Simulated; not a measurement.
From the elastic tensor of Nb3Rh to moduli and sound speeds

All numbers below come from DFT PBE, scalar-relativistic, plane waves, PAW. Cutoff 420 eV, 6×6×6 k-points (Γ-centred), Gaussian smearing of 0.10 eV. No spin polarisation.

Space group Pm-3n (No. 223), cubic, a = 5.165 Å. Nb is surrounded by 2 Nb at 2.58 Å, 4 Rh at 2.89 Å and 8 Nb at 3.16 Å; around Rh lie 12 Nb at 2.89 Å.

The cell has the A15 type, in a space group that the part of the Crystallography Open Database at hand lists for this formula; it was reached from a generator's guess. In a metal, frequencies and elastic constants depend on the k mesh and the smearing, soft modes and shear constants most.

Relaxed-ion constants (GPa, on the Cartesian axes of the calculation):
```
376.1 113.4 113.4   0.0   0.0   0.0
113.4 376.1 113.4   0.0   0.0   0.0
113.4 113.4 376.1   0.0   0.0   0.0
  0.0   0.0   0.0  63.9   0.0   0.0
  0.0   0.0   0.0   0.0  63.9   0.0
  0.0   0.0   0.0   0.0   0.0  63.9
```

Density 9.199 g/cm³; 8 atoms in 137.78 Å³.

With S = C⁻¹: B_V = (C11+C22+C33+2(C12+C13+C23))/9, G_V = (C11+C22+C33−C12−C13−C23+3(C44+C55+C66))/15, 1/B_R = S11+S22+S33+2(S12+S13+S23), 15/G_R = 4(S11+S22+S33−S12−S13−S23)+3(S44+S55+S66); Hill is their mean. Then v_l = √((B+4G/3)/ρ), v_t = √(G/ρ), v_m = [(2/v_t³+1/v_l³)/3]^(−1/3) and Θ = (ħ/k_B)·v_m·(6π²n/V)^(1/3) for n atoms in the volume V; E = 9BG/(3B+G), ν = (3B−2G)/(2(3B+G)) and A^U = 5G_V/G_R + B_V/B_R − 6.

```
Bulk modulus, Voigt / Reuss / Hill          : 201.0 / 201.0 / 201.0 GPa
Shear modulus, Voigt / Reuss / Hill         : 90.9 / 80.4 / 85.7 GPa
Young's modulus                             : 225 GPa
Poisson ratio                               : 0.313
Pugh ratio B/G                              : 2.35 (over 1.75, the rule of thumb for ductile)
Universal anisotropy index                  : 0.65
Longitudinal and transverse sound speeds    : 5853 and 3052 m/s
Debye temperature from the mean sound speed : 394 K
```

The PBE elastic-constant run behind this (8 atoms in its input) needed 7.2 min of wall time on one thread of Arm Neoverse V1, with a peak memory of 0.67 GiB. Command: `dft run input.yaml --threads 1 --pin off --max-ram 2560MiB --backend cpu --events-out ev --progress --plain --runs-dir out`. The host was shared, so the time is rough. The program was a development build.
